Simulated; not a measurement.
Band table of TaTe$_{2}$

```yaml
crystal:
  lattice:
    - [3.70092, 0.00000, 0.00000]
    - [-1.85046, 3.20509, 0.00000]
    - [0.00000, 0.00000, 7.44124]
  atoms:
    - { symbol: Ta, position: [0.00000, 0.00000, 0.00000] }
    - { symbol: Te, position: [0.33333, 0.66667, 0.24505] }
    - { symbol: Te, position: [0.66667, 0.33333, 0.75495] }
```

Atoms are numbered in the order listed.

The structure comes from a relaxation in the same program, started in the CdI2 type, and has space group P-3m1. Whether it is a known phase or the ground state wasn't checked.

Spin polarisation is left out, and whether a magnetic state lies lower isn't shown here.

Spin–orbit coupling is left out, though it moves levels of the heavy atoms by tenths of an eV or more.

Computed with DFT, PBE, all-electron LAPW, scalar-relativistic.

Settings: a Γ-centred 12×12×7 k mesh, Fermi–Dirac smearing of 0.05 eV, basis error target 1 meV/atom, no spin polarisation.

Path points, in fractions of the reciprocal vectors: Γ (0.000, 0.000, 0.000), M (0.500, 0.000, 0.000), K (0.333, 0.333, 0.000), A (0.000, 0.000, 0.500), L (0.500, 0.000, 0.500), H (0.333, 0.333, 0.500). Levels in eV from the Fermi level; bands 28 to 49, counted from the lowest band of the run. The gap is zero.

```
# k(1/Å) point b28 b29 b30 b31 b32 b33 b34 b35 b36 b37 b38 b39 b40 b41 b42 b43 b44 b45 b46 b47 b48 b49
0.000 Γ -20.50 -20.49 -20.45 -20.45 -20.44 -20.44 -20.44 -12.85 -11.66 -5.81 -2.23 -2.23 -1.22 -0.42 0.18 0.18 0.85 0.85 3.78 3.78 4.39 5.18
0.123 - -20.50 -20.49 -20.45 -20.45 -20.44 -20.44 -20.44 -12.80 -11.64 -5.75 -2.44 -2.21 -1.12 -0.48 -0.11 -0.05 0.85 1.05 3.49 3.73 4.64 5.55
0.245 - -20.50 -20.49 -20.45 -20.45 -20.44 -20.44 -20.44 -12.65 -11.57 -5.56 -2.84 -2.17 -1.24 -0.89 -0.42 -0.30 0.84 1.33 3.11 3.65 5.12 6.15
0.368 - -20.49 -20.49 -20.45 -20.45 -20.44 -20.44 -20.44 -12.41 -11.45 -5.27 -3.28 -2.19 -2.14 -1.01 -0.73 -0.41 0.88 1.51 3.03 3.63 5.37 6.42
0.490 - -20.49 -20.49 -20.45 -20.45 -20.44 -20.44 -20.44 -12.10 -11.31 -4.90 -3.68 -3.16 -2.16 -1.34 -0.93 -0.57 1.05 1.58 3.29 3.71 5.15 6.21
0.613 - -20.49 -20.49 -20.45 -20.45 -20.44 -20.44 -20.44 -11.74 -11.15 -4.67 -4.02 -3.86 -2.26 -1.82 -0.99 -0.71 1.35 1.63 3.59 3.83 4.64 5.70
0.735 - -20.49 -20.49 -20.45 -20.45 -20.44 -20.44 -20.44 -11.40 -11.00 -5.15 -4.16 -3.80 -2.39 -2.27 -1.00 -0.79 1.70 1.72 3.22 3.93 4.75 5.22
0.858 - -20.49 -20.49 -20.45 -20.45 -20.44 -20.44 -20.44 -11.15 -10.86 -5.66 -4.31 -3.48 -2.58 -2.48 -1.00 -0.84 1.78 2.06 2.66 3.99 4.73 5.32
0.980 M -20.49 -20.49 -20.45 -20.45 -20.44 -20.44 -20.44 -11.07 -10.79 -5.85 -4.35 -3.36 -2.67 -2.51 -0.99 -0.86 1.82 2.20 2.44 4.01 4.56 5.59
1.051 - -20.49 -20.49 -20.45 -20.45 -20.44 -20.44 -20.44 -11.06 -10.79 -5.83 -4.35 -3.35 -2.72 -2.48 -1.39 -0.52 1.81 2.19 2.46 3.79 4.76 5.65
1.122 - -20.49 -20.49 -20.45 -20.45 -20.44 -20.44 -20.44 -11.03 -10.78 -5.77 -4.34 -3.31 -2.83 -2.45 -1.88 -0.19 1.80 2.13 2.53 3.44 5.11 5.67
1.192 - -20.49 -20.49 -20.45 -20.45 -20.44 -20.44 -20.44 -10.99 -10.77 -5.67 -4.32 -3.25 -2.94 -2.45 -2.39 0.10 1.79 2.03 2.63 3.10 5.37 5.49
1.263 - -20.49 -20.49 -20.45 -20.45 -20.44 -20.44 -20.44 -10.93 -10.75 -5.54 -4.31 -3.22 -3.02 -2.85 -2.51 0.36 1.79 1.90 2.74 2.83 4.90 5.90
1.334 - -20.49 -20.49 -20.45 -20.45 -20.44 -20.44 -20.44 -10.86 -10.74 -5.38 -4.30 -3.47 -3.08 -2.99 -2.59 0.60 1.75 1.77 2.66 2.86 4.41 6.32
1.405 - -20.49 -20.49 -20.45 -20.45 -20.44 -20.44 -20.44 -10.80 -10.72 -5.19 -4.30 -3.87 -3.09 -2.93 -2.70 0.83 1.59 1.70 2.64 2.97 3.96 6.75
1.475 - -20.49 -20.49 -20.45 -20.45 -20.44 -20.44 -20.44 -10.75 -10.72 -5.02 -4.31 -4.19 -3.07 -2.88 -2.81 1.04 1.46 1.59 2.75 3.05 3.57 7.16
1.546 K -20.49 -20.49 -20.45 -20.45 -20.44 -20.44 -20.44 -10.72 -10.72 -4.93 -4.33 -4.33 -3.04 -2.86 -2.86 1.14 1.46 1.46 2.95 2.95 3.40 7.49
1.688 - -20.49 -20.49 -20.45 -20.45 -20.44 -20.44 -20.44 -10.79 -10.77 -5.05 -4.33 -3.95 -3.09 -3.01 -2.64 1.02 1.27 1.83 2.45 3.49 3.62 6.91
1.829 - -20.49 -20.49 -20.45 -20.45 -20.44 -20.44 -20.44 -11.04 -10.88 -4.91 -4.26 -3.50 -3.26 -3.01 -2.26 0.77 1.15 2.02 2.31 4.05 4.05 6.49
1.971 - -20.49 -20.49 -20.45 -20.45 -20.44 -20.44 -20.44 -11.44 -11.03 -4.45 -4.09 -3.91 -2.75 -2.71 -1.79 0.37 1.10 1.98 2.37 4.36 4.78 6.33
2.112 - -20.49 -20.49 -20.45 -20.45 -20.44 -20.44 -20.44 -11.87 -11.21 -4.62 -3.82 -3.50 -2.30 -2.23 -1.29 0.03 1.08 1.63 2.65 4.12 5.63 6.31
2.253 - -20.49 -20.49 -20.45 -20.45 -20.44 -20.44 -20.44 -12.27 -11.39 -5.10 -3.43 -2.57 -2.03 -1.65 -0.86 -0.16 1.15 1.26 3.02 3.58 5.64 7.19
2.395 - -20.50 -20.49 -20.45 -20.45 -20.44 -20.44 -20.44 -12.58 -11.53 -5.48 -2.97 -2.18 -1.32 -1.14 -0.58 -0.23 1.00 1.23 3.23 3.41 5.26 6.51
2.536 - -20.50 -20.49 -20.45 -20.45 -20.44 -20.44 -20.44 -12.78 -11.63 -5.73 -2.49 -2.21 -1.10 -0.52 -0.15 -0.13 0.87 1.08 3.45 3.70 4.71 5.65
2.678 Γ -20.50 -20.49 -20.45 -20.45 -20.44 -20.44 -20.44 -12.85 -11.66 -5.81 -2.23 -2.23 -1.22 -0.42 0.18 0.18 0.85 0.85 3.78 3.78 4.39 5.18
2.731 - -20.50 -20.49 -20.45 -20.45 -20.44 -20.44 -20.44 -12.85 -11.67 -5.79 -2.23 -2.23 -1.33 -0.34 0.18 0.18 0.85 0.85 3.79 3.79 4.43 5.18
2.783 - -20.50 -20.49 -20.45 -20.45 -20.44 -20.44 -20.44 -12.84 -11.69 -5.72 -2.23 -2.23 -1.58 -0.18 0.18 0.18 0.84 0.84 3.81 3.81 4.56 5.21
2.836 - -20.50 -20.49 -20.45 -20.45 -20.44 -20.44 -20.44 -12.82 -11.73 -5.62 -2.23 -2.23 -1.88 -0.03 0.18 0.18 0.82 0.82 3.84 3.84 4.76 5.26
2.889 - -20.50 -20.49 -20.45 -20.45 -20.44 -20.44 -20.44 -12.79 -11.77 -5.49 -2.23 -2.23 -2.19 0.11 0.18 0.18 0.81 0.81 3.87 3.87 4.97 5.37
2.942 - -20.50 -20.49 -20.45 -20.45 -20.44 -20.44 -20.44 -12.77 -11.81 -5.34 -2.48 -2.22 -2.22 0.18 0.18 0.21 0.79 0.79 3.90 3.90 5.10 5.60
2.995 - -20.50 -20.49 -20.45 -20.45 -20.44 -20.44 -20.44 -12.74 -11.85 -5.20 -2.73 -2.22 -2.22 0.18 0.18 0.27 0.78 0.78 3.93 3.93 5.16 5.92
3.047 - -20.50 -20.49 -20.45 -20.45 -20.44 -20.44 -20.44 -12.73 -11.88 -5.09 -2.90 -2.22 -2.22 0.18 0.18 0.32 0.77 0.77 3.95 3.95 5.19 6.23
3.100 A -20.50 -20.49 -20.45 -20.45 -20.44 -20.44 -20.44 -12.72 -11.88 -5.04 -2.96 -2.22 -2.22 0.18 0.18 0.33 0.77 0.77 3.96 3.96 5.20 6.36
3.223 - -20.50 -20.49 -20.45 -20.45 -20.44 -20.44 -20.44 -12.67 -11.86 -4.99 -3.11 -2.20 -2.13 -0.28 -0.07 0.23 1.00 1.06 3.60 3.88 5.50 6.57
3.345 - -20.50 -20.49 -20.45 -20.45 -20.44 -20.44 -20.44 -12.52 -11.78 -4.81 -3.41 -2.16 -2.01 -1.17 -0.44 0.11 1.33 1.35 2.98 3.71 6.00 6.61
3.468 - -20.49 -20.49 -20.45 -20.45 -20.44 -20.44 -20.44 -12.28 -11.65 -4.55 -3.75 -2.24 -2.14 -1.88 -0.74 -0.10 1.53 1.55 2.59 3.57 5.79 6.58
3.590 - -20.49 -20.49 -20.45 -20.45 -20.44 -20.44 -20.44 -11.97 -11.48 -4.33 -4.02 -3.10 -2.18 -1.98 -0.90 -0.41 1.59 1.66 2.65 3.53 5.12 5.91
3.713 - -20.49 -20.49 -20.45 -20.45 -20.44 -20.44 -20.44 -11.63 -11.29 -4.60 -4.21 -3.45 -2.31 -2.14 -0.92 -0.71 1.68 1.70 3.00 3.55 4.42 5.25
3.835 - -20.49 -20.49 -20.45 -20.45 -20.44 -20.44 -20.44 -11.35 -11.05 -5.19 -4.46 -3.33 -2.44 -2.21 -0.92 -0.88 1.74 1.87 3.35 3.58 3.84 4.70
3.958 - -20.49 -20.49 -20.45 -20.45 -20.44 -20.44 -20.44 -11.18 -10.82 -5.68 -4.59 -3.36 -2.54 -2.05 -1.06 -0.85 1.80 2.10 3.20 3.61 3.64 4.58
4.080 L -20.49 -20.49 -20.45 -20.45 -20.44 -20.44 -20.44 -11.13 -10.72 -5.87 -4.63 -3.40 -2.57 -1.92 -1.13 -0.84 1.82 2.23 3.06 3.50 3.62 4.91
4.151 - -20.49 -20.49 -20.45 -20.45 -20.44 -20.44 -20.44 -11.12 -10.72 -5.85 -4.62 -3.39 -2.61 -1.93 -1.38 -0.67 1.81 2.21 3.14 3.46 3.57 4.92
4.222 - -20.49 -20.49 -20.45 -20.45 -20.44 -20.44 -20.44 -11.09 -10.71 -5.78 -4.59 -3.36 -2.71 -1.97 -1.79 -0.45 1.78 2.14 3.18 3.36 3.75 4.95
4.293 - -20.49 -20.49 -20.45 -20.45 -20.44 -20.44 -20.44 -11.04 -10.71 -5.68 -4.56 -3.33 -2.85 -2.24 -2.05 -0.25 1.74 2.03 2.95 3.64 4.02 4.99
4.363 - -20.49 -20.49 -20.45 -20.45 -20.44 -20.44 -20.44 -10.97 -10.70 -5.54 -4.51 -3.32 -3.00 -2.66 -2.17 -0.04 1.65 1.87 2.86 3.88 4.35 5.04
4.434 - -20.49 -20.49 -20.45 -20.45 -20.44 -20.44 -20.44 -10.90 -10.69 -5.36 -4.45 -3.51 -3.13 -2.86 -2.33 0.19 1.49 1.69 2.93 4.04 4.72 5.08
4.505 - -20.49 -20.49 -20.45 -20.45 -20.44 -20.44 -20.44 -10.83 -10.69 -5.15 -4.41 -3.86 -3.23 -2.85 -2.48 0.45 1.32 1.49 3.13 4.08 5.07 5.11
4.575 - -20.49 -20.49 -20.45 -20.45 -20.44 -20.44 -20.44 -10.77 -10.70 -4.93 -4.38 -4.20 -3.30 -2.78 -2.62 0.73 1.14 1.30 3.40 3.96 5.03 5.52
4.646 H -20.49 -20.49 -20.45 -20.45 -20.44 -20.44 -20.44 -10.72 -10.72 -4.80 -4.38 -4.38 -3.32 -2.71 -2.71 0.99 0.99 1.15 3.71 3.71 5.01 5.84
4.788 - -20.49 -20.49 -20.45 -20.45 -20.44 -20.44 -20.44 -10.81 -10.75 -5.01 -4.42 -3.93 -3.26 -2.68 -2.68 0.77 0.82 1.68 3.03 4.16 5.07 5.52
4.929 - -20.49 -20.49 -20.45 -20.45 -20.44 -20.44 -20.44 -10.96 -10.96 -4.94 -4.44 -3.29 -3.09 -2.87 -2.40 0.65 0.72 2.03 2.56 3.98 5.23 5.95
5.071 - -20.49 -20.49 -20.45 -20.45 -20.44 -20.44 -20.44 -11.33 -11.15 -4.53 -4.37 -3.23 -2.79 -2.69 -2.02 0.59 0.64 2.01 2.50 3.59 5.45 6.54
5.212 - -20.49 -20.49 -20.45 -20.45 -20.44 -20.44 -20.44 -11.75 -11.37 -4.18 -4.14 -3.33 -2.39 -2.23 -1.64 0.36 0.78 2.08 2.49 3.23 5.78 7.31
5.354 - -20.49 -20.49 -20.45 -20.45 -20.44 -20.44 -20.44 -12.14 -11.58 -4.40 -3.88 -2.62 -2.05 -1.96 -1.26 0.22 1.08 1.83 2.92 2.93 6.18 7.09
5.495 - -20.50 -20.49 -20.45 -20.45 -20.44 -20.44 -20.44 -12.45 -11.74 -4.74 -3.51 -2.18 -1.98 -1.35 -0.76 0.21 1.26 1.49 2.96 3.45 6.29 6.57
5.637 - -20.50 -20.49 -20.45 -20.45 -20.44 -20.44 -20.44 -12.65 -11.85 -4.97 -3.15 -2.20 -2.11 -0.38 -0.18 0.24 1.04 1.12 3.52 3.83 5.58 6.62
5.778 A -20.50 -20.49 -20.45 -20.45 -20.44 -20.44 -20.44 -12.72 -11.88 -5.04 -2.96 -2.22 -2.22 0.18 0.18 0.33 0.77 0.77 3.96 3.96 5.20 6.36
```

Time and hardware: the run behind this (3 atoms in its input) took 2.2 min of wall time on one thread (processor not recorded). The program was a development build.
